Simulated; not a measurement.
**Cl started on a Te site in zincblende MgTe, 64 atoms, charge 0**

These are results of an electronic-structure code, DFT, PBEsol, PAW, plane waves, not measurements.

Command:

```sh
dft run in.yaml --threads 8 --pin off --max-ram 118750MiB --runs-dir r --events-out ev --progress --plain --backend cuda --devices 0, --max-vram 170GiB
```

The input less its lattice and atoms (starting moments on atoms near the defect: 1 μB in all):

```yaml
crystal:
  symmetry: { detect: false }
kpoints:
  mp_grid: { grid: [1, 1, 1], shift: [0.25, 0.25, 0.25] }
hamiltonian:
  xc: pbesol
magnetization:
  spin_polarized: true
scf:
  occupations: { method: fermi_dirac, width: 0.01 }
relax:
  f_tol: 0.03
  max_steps: 80
  escape_saddle: false
  adjacent_minimum: "off"
output:
  forces: true
  eigenvalues: true
  populations: true
```

Start:

```xyz
64
Lattice="12.8776 0.0000 0.0000 0.0000 12.8776 0.0000 0.0000 0.0000 12.8776" Properties=species:S:1:pos:R:3 pbc="T T T"
Mg    0.0501    0.0289   12.8597
Mg   12.8718    0.0093    6.4470
Mg    0.0079    6.4298    0.0338
Mg    0.0127    6.4128    6.4543
Mg    6.4282   12.8750   12.8664
Mg    6.4663   12.8527    6.4585
Mg    6.4484    6.4352   12.8583
Mg    6.4280    6.4466    6.4378
Mg    3.2125    3.2156   12.8752
Mg    3.2357    3.2205    6.4242
Mg    3.2110    9.6730   12.8548
Mg    3.2351    9.6854    6.4430
Mg    9.6844    3.2160    0.0464
Mg    9.6615    3.2466    6.4181
Mg    9.6729    9.6771   12.8422
Mg    9.6676    9.6681    6.4489
Mg    3.2219   12.8764    3.2353
Mg    3.2178   12.8642    9.6485
Mg    3.2382    6.4301    3.2257
Mg    3.2039    6.4677    9.6306
Mg    9.6536    0.0056    3.2305
Mg    9.6795   12.8751    9.6236
Mg    9.7015    6.4495    3.2081
Mg    9.6805    6.4176    9.6386
Mg   12.8580    3.1915    3.2044
Mg   12.8367    3.1735    9.6609
Mg    0.0025    9.6649    3.2123
Mg    0.0013    9.6840    9.6938
Mg    6.4495    3.2566    3.2136
Mg    6.4168    3.2396    9.6728
Mg    6.4658    9.6182    3.2374
Mg    6.4353    9.6694    9.6554
Te    1.6103    1.5939    1.6194
Te    1.5858    1.6351    8.0528
Te    1.6220    8.0405    1.5838
Te    1.5962    8.0639    8.0075
Te    8.0529    1.6040    1.5865
Te    8.0531    1.6158    8.0719
Te    8.0441    8.0712    1.5770
Te    4.8138    4.8252    1.6591
Te    4.8500    4.8108    8.0950
Te    4.8167   11.2494    1.6052
Te    4.8456   11.2584    8.0253
Te   11.2847    4.8302    1.5920
Te   11.2811    4.8259    8.0620
Te   11.2862   11.2552    1.6234
Te   11.2439   11.3187    8.0467
Te    4.8034    1.6019    4.8298
Te    4.8282    1.5524   11.2809
Te    4.8558    8.0629    4.8275
Te    4.8236    8.0380   11.3014
Te   11.2706    1.6340    4.8363
Te   11.2584    1.6312   11.2528
Te   11.2825    8.0295    4.8281
Te   11.2701    8.0536   11.2802
Te    1.5850    4.8496    4.8394
Te    1.5929    4.8339   11.2785
Te    1.6301   11.2804    4.8240
Te    1.5746   11.2943   11.2736
Te    8.0319    4.8236    4.8043
Te    8.0724    4.8329   11.2546
Te    8.0927   11.2334    4.8419
Te    8.0274   11.2592   11.2596
Cl    8.0700    8.0457    8.0536
```

Steps:

```tsv
step	energy less the first (eV)	largest force component (eV/Å)
start	0.000	0.365
1	-0.142	0.282
2	-0.276	0.025
3	-0.276	0.025
```

A structure on the way, about -0.14 eV from the start:

```xyz
64
Lattice="12.8776 0.0000 0.0000 0.0000 12.8776 0.0000 0.0000 0.0000 12.8776" Properties=species:S:1:pos:R:3 pbc="T T T"
Mg    0.0021   12.8634    0.0113
Mg    0.0121   12.8698    6.4553
Mg    0.0214    6.4544   12.8624
Mg    0.0200    6.4406    6.4310
Mg    6.4518   12.8684   12.8712
Mg    6.4423    0.0213    6.4526
Mg    6.4403    6.4668   12.8767
Mg    6.4940    6.4897    6.5034
Mg    3.2124    3.2472   12.8583
Mg    3.2470    3.2134    6.4230
Mg    3.2624    9.6451    0.0233
Mg    3.2011    9.6598    6.4400
Mg    9.6147    3.2264   12.8672
Mg    9.6506    3.2106    6.4526
Mg    9.6634    9.6532    0.0112
Mg    9.5774    9.5802    6.4960
Mg    3.2395   12.8764    3.2312
Mg    3.2393    0.0228    9.6335
Mg    3.2351    6.4476    3.1990
Mg    3.2046    6.4446    9.6606
Mg    9.6349   12.8558    3.2203
Mg    9.6479    0.0026    9.6477
Mg    9.6487    6.4722    3.2336
Mg    9.5780    6.4916    9.5988
Mg    0.0174    3.2302    3.2375
Mg   12.8706    3.2140    9.6575
Mg   12.8452    9.6450    3.2156
Mg    0.0033    9.6284    9.6615
Mg    6.4551    3.2299    3.2300
Mg    6.4481    3.2269    9.6503
Mg    6.4418    9.6475    3.2011
Mg    6.5093    9.5784    9.6017
Te    1.6259    1.6314    1.6123
Te    1.6456    1.6146    8.0397
Te    1.6173    8.0679    1.6388
Te    1.6111    8.0656    8.0725
Te    8.0302    1.6087    1.6380
Te    8.0415    1.6317    8.0335
Te    8.0758    8.0260    1.6221
Te    4.8621    4.8352    1.5565
Te    4.8424    4.8823    8.0186
Te    4.8644   11.2795    1.6366
Te    4.8571   11.2331    8.0740
Te   11.2529    4.8379    1.6261
Te   11.2297    4.8678    8.0383
Te   11.2551   11.2968    1.5947
Te   11.2656   11.1822    8.0493
Te    4.8992    1.6098    4.8296
Te    4.8334    1.6576   11.2590
Te    4.8456    8.0368    4.8810
Te    4.8560    8.0638   11.1911
Te   11.2573    1.5872    4.8288
Te   11.2542    1.5780   11.3039
Te   11.2310    8.0672    4.8933
Te   11.2308    8.0226   11.2210
Te    1.6574    4.8221    4.8153
Te    1.6083    4.8281   11.2277
Te    1.5742   11.2547    4.8324
Te    1.6600   11.2445   11.2465
Te    8.0659    4.8890    4.8823
Te    8.0263    4.8679   11.2554
Te    8.0059   11.2489    4.8619
Te    8.0775   11.2435   11.2209
Cl    8.0443    8.0245    8.0400
```

End:

```
Mg Te Cl
1.0
    12.87762    0.00000    0.00000
     0.00000   12.87762    0.00000
     0.00000    0.00000   12.87762
Mg Te Cl
32 31 1
Direct
  0.00069 0.00007 0.00003
  0.00000 0.99933 0.50079
  0.00012 0.50065 0.99974
  0.00080 0.49982 0.50018
  0.50079 0.99969 0.99936
  0.50081 0.00015 0.50049
  0.50058 0.50042 0.99969
  0.50357 0.50344 0.50374
  0.25014 0.25058 0.99965
  0.25125 0.25068 0.49996
  0.25113 0.74967 0.99944
  0.25006 0.75075 0.50001
  0.74924 0.25079 0.99969
  0.75021 0.25008 0.50009
  0.75051 0.75046 0.99955
  0.74550 0.74523 0.50423
  0.25088 0.00017 0.25028
  0.25081 0.99957 0.74865
  0.25102 0.50052 0.25032
  0.24971 0.50064 0.75000
  0.74919 0.99902 0.25082
  0.75016 0.99981 0.74986
  0.75064 0.50105 0.24992
  0.74566 0.50381 0.74517
  0.00002 0.24976 0.25035
  0.99880 0.25007 0.74958
  0.99883 0.74935 0.25050
  0.99979 0.74999 0.75047
  0.50079 0.25132 0.25065
  0.50023 0.25017 0.75046
  0.50076 0.74984 0.24998
  0.50425 0.74498 0.74545
  0.12566 0.12534 0.12518
  0.12547 0.12556 0.62481
  0.12542 0.62545 0.12546
  0.12510 0.62571 0.62509
  0.62505 0.12533 0.12557
  0.62541 0.12547 0.62531
  0.62566 0.62532 0.12481
  0.37565 0.37572 0.12482
  0.37728 0.37728 0.62519
  0.37585 0.87487 0.12495
  0.37767 0.87305 0.62515
  0.87515 0.37528 0.12502
  0.87319 0.37710 0.62501
  0.87506 0.87521 0.12511
  0.87306 0.87286 0.62483
  0.37627 0.12542 0.37541
  0.37516 0.12476 0.87481
  0.37735 0.62513 0.37730
  0.37738 0.62524 0.87288
  0.87487 0.12445 0.37548
  0.87484 0.12503 0.87528
  0.87322 0.62527 0.37770
  0.87290 0.62431 0.87287
  0.12570 0.37517 0.37496
  0.12468 0.37517 0.87440
  0.12485 0.87510 0.37471
  0.12551 0.87502 0.87471
  0.62534 0.37773 0.37702
  0.62563 0.37726 0.87290
  0.62550 0.87269 0.37755
  0.62461 0.87291 0.87254
  0.62466 0.62328 0.62372
```

The run converged.

Time: 5.7 s of wall time on one NVIDIA GB200 with 8 processor threads, on a host shared with other runs; peak host memory 2.3 GiB.

Question: How much energy did the relaxation gain, and which atom moved most?

Answer: 0.28 eV in 3 steps, from a start with small random displacements; atom 24 (Mg) moved 0.11 Å, the median atom 0.03 Å (drift of the whole cell removed).

The moment started at 1 μB and ended at 1.0 μB; no other spin state is shown. The one k point has no symmetry partners, which can distort the end along one axis.
